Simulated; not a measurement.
An input:

```yaml
crystal:
  lattice:
    - [5.507401674, -2.625695908, 0.0]
    - [5.507401674, 2.625695908, 0.0]
    - [0.0, 0.0, 10.3365236553]
  atoms:
    - { symbol: I, position: [0.8593682307, 0.1406317693, 0.1202110361] }
    - { symbol: I, position: [0.6406317693, 0.3593682307, 0.6202110361] }
    - { symbol: I, position: [0.1406317693, 0.8593682307, 0.8797889639] }
    - { symbol: I, position: [0.3593682307, 0.6406317693, 0.3797889639] }
hamiltonian:
  xc: rpbe
  pseudopotentials:
    kind: paw
    paw:
      I: "pseudopotentials/I.paw"
basis:
  ecutwfc: 420
  fft_grid_basis: typed
kpoints:
  mp_grid: { grid: [7, 7, 3], shift: [0, 0, 0] }
magnetization:
  spin_polarized: false
scf:
  occupations: { method: fermi_dirac, width: 0.05 }
output:
  stress: true
```

Output

```
Engine: dft, x86_64-unknown-linux-gnu
Pseudopotentials: kind: paw
Pseudopotential: I, paw, valence charge 17, recommended cutoff 420 eV (normal) 
Functional definition: RPBE
  parameter kappa = 0.804
  parameter beta = 0.06672455060314922
  exchange = rpbe_x(kappa = kappa, mu = beta*pi^2/3)
  correlation = pbe_c(beta = beta)
Crystal: 4 atoms, lattice volume = 298.948 Å³
Basis set: ecut = 420 eV, 5845 PW (Γ)
Bands: 39, of which v1, the nominal top of the filled ones, is band 34 counted from 1 (33 counted from 0)
Symmetry: 8 space group operations
Space group: Cmce (ITA 64), of the structure as read, at distance tolerance 6.7e-5 Å
k-points: 32 of 147
Non-local potential: I, projectors of the file, l = 0: 2, l = 1: 2, l = 2: 2, l = 3: 2
PAW form: soft (Blöchl's): semilocal exchange-correlation on the pseudo side does not see the compensation charge
PAW frozen core: I, regenerated for the run's functional, and the local potential with it (the file was generated under x = pbe(κ = 0.804, μ = 0.2195149727645171), c = pbe(β = 0.06672455060314922))
PAW one-centre angular grid: I, 590 points (default); XC on 64 Gauss nodes
Initial density: superposition of atomic densities (neutral atoms: chi_scale 0, normalization atom), corrected by the library's trained network
Initial wavefunctions: pseudopotential atomic-orbital guess
Functional: x = rpbe, c = pbe(β = 0.06672455060314922)
SCF iter   1: F=—  HF=-30088.243694 eV  |F-HF|=—  |Δ(HF+E_count)|=         —  Δρ=1.54e-3  dr2=4.97e-3  ethr=1.77e-3  ⟨swp⟩=9.9  Hψ=5959  notcnv=0
SCF iter   2: F=—  HF=-30088.243145 eV  |F-HF|=—  |Δ(HF+E_count)|=   5.48e-4  Δρ=7.14e-4  dr2=9.80e-4  ethr=7.31e-6  ⟨swp⟩=2.6  Hψ=2797  notcnv=0
SCF iter   3: F=—  HF=-30088.243358 eV  |F-HF|=—  |Δ(HF+E_count)|=   2.13e-4  Δρ=3.28e-4  dr2=2.27e-4  ethr=1.44e-6  ⟨swp⟩=2.0  Hψ=1721  notcnv=0
SCF iter   4: F=—  HF=-30088.243549 eV  |F-HF|=—  |Δ(HF+E_count)|=   1.91e-4  Δρ=5.00e-5  dr2=1.16e-5  ethr=3.34e-7  ⟨swp⟩=2.0  Hψ=1836  notcnv=0
SCF iter   5: F=—  HF=-30088.243591 eV  |F-HF|=—  |Δ(HF+E_count)|=   4.24e-5  Δρ=1.30e-5  dr2=5.22e-7  ethr=1.70e-8  ⟨swp⟩=2.0  Hψ=1696  notcnv=0
SCF iter   6: F=-30088.243591 eV  HF=-30088.243591 eV  |F-HF|=9.39e-9  |Δ(HF+E_count)|=   1.15e-7  Δρ=4.10e-6  dr2=5.80e-8  ethr=1.47e-10  ⟨swp⟩=6.0  Hψ=4658  notcnv=0
SCF 1 converged in 6 iterations: F = -30088.243591 eV  dr2 = 5.80e-8
SCF converged after 6 iterations
Free energy (F): -30088.243591 eV
Harris-Foulkes:  -30088.243591 eV  (|F-HF|=9.39e-9)
Internal energy: -30088.243578 eV  (E = F + TS)
E sigma→0 (E₀):  -30088.243585 eV
Entropy (-TS):   -0.000013 eV (-0.003 meV/atom)
Fermi energy:    0.397006 eV
--- Per-component energies (eV) ---
  E_band       = -1898.964145
  E_kinetic    = 747.646390
  E_local      = -10967.349496  (includes V_loc(G=0)·N_el)
  E_nonlocal   = -371.228202
  E_hartree    = 5426.444090
  E_xc         = -509.318012
  E_vxc        = -508.031976  (∫ρ·V_xc dr)
  E_paw        = -19294.707080  (= ΣΔE_a)
  E_vpaw       = -1652.895479  (= ΣTr[D̂ρ^β])
  E_aug_tail   = -0.000105  (compensation charges beyond the density's cutoff)
  E_ewald      = -5119.486145
  E_core_change = -0.245017  (= ΣΔE_core)
  E_smearing   = -0.000013  (= −TS)
  E_closure    = -0.000000  (closes the sum)
  Σ components = -30088.243591   (vs F -30088.243591, Δ=0.00e0)
--- Stress (GPa, compression-positive) ---
       -0.011955       0.000000      -0.000000
        0.000000      -1.005633      -0.000000
       -0.000000      -0.000000      -2.124150
  P = ⅓ Tr σ = -1.0472 GPa (-10.472 kbar)
```

The RPBE equation of state behind this (4 atoms in its input) needed 13 s (wall time) on 2 threads (processor not recorded). The program was a development build.
